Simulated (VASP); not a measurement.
Input of a VASP 6.6.1 run:

The input INCAR:

```
PREC = Accurate ; ENCUT = 450
EDIFF = 1E-6 ; ISMEAR = 0
SIGMA = 0.05 ; LREAL = False
LASPH = True ; NELM = 100
ALGO = Normal ; ISIF = 2
LWAVE = False ; LCHARG = False
GGA = PE ; NBANDS = 28
```

KPOINTS

```
regular mesh
0
Gamma
  8 8 1
```

Contents of POSCAR:

```
Si2HC2
1.0
    3.0800000000      0.0000000000      0.0000000000
   -1.5400000000      2.6673580000      0.0000000000
    0.0000000000      0.0000000000     23.7900000000
C Si H
4 4 2
Direct
    0.0000000000      1.0000000000      0.3199290000
    0.3333330000      0.6666670000      0.4246750000
    0.6666670000      0.3333330000      0.5314490000
    0.3333330000      0.6666670000      0.6377620000
    0.3333330000      0.6666670000      0.3450340000
    0.6666670000      0.3333330000      0.4515300000
    0.3333330000      0.6666670000      0.5580230000
    0.0000000000      1.0000000000      0.6639060000
    0.0000000000      1.0000000000      0.7299544128
    0.0000000000      1.0000000000      0.2734260000
```

Potentials or basis: VASP PAW PBE potentials, release 64 (C, Si, H).

Command:

```console
$ cat potpaw_PBE.64/C/POTCAR potpaw_PBE.64/Si/POTCAR potpaw_PBE.64/H/POTCAR > POTCAR
$ mpirun -np 1 vasp_std > vasp.out
```

**Question.** Estimate the largest force.

**Answer.** 0.985 eV/Å.

**Question.** Estimate the band gap on the k mesh.

**Answer.** 2.52 eV, indirect (least direct gap 3.59 eV).

Forces on the atoms (eV/Å):
```
C    0.000  0.000  0.000
C    0.000  0.000  0.005
C    0.000  0.000  0.009
C    0.000  0.000  0.042
Si   0.000  0.000 -0.010
Si   0.000  0.000 -0.002
Si   0.000  0.000 -0.007
Si   0.000  0.000  0.956
H    0.000  0.000 -0.985
H    0.000  0.000 -0.008
```

The PBE single point behind this (10 atoms in its input) took 2.3 min of wall time on one MPI rank of AMD EPYC 7R43 (Zen 3). The host was shared with other jobs, which can slow a run.
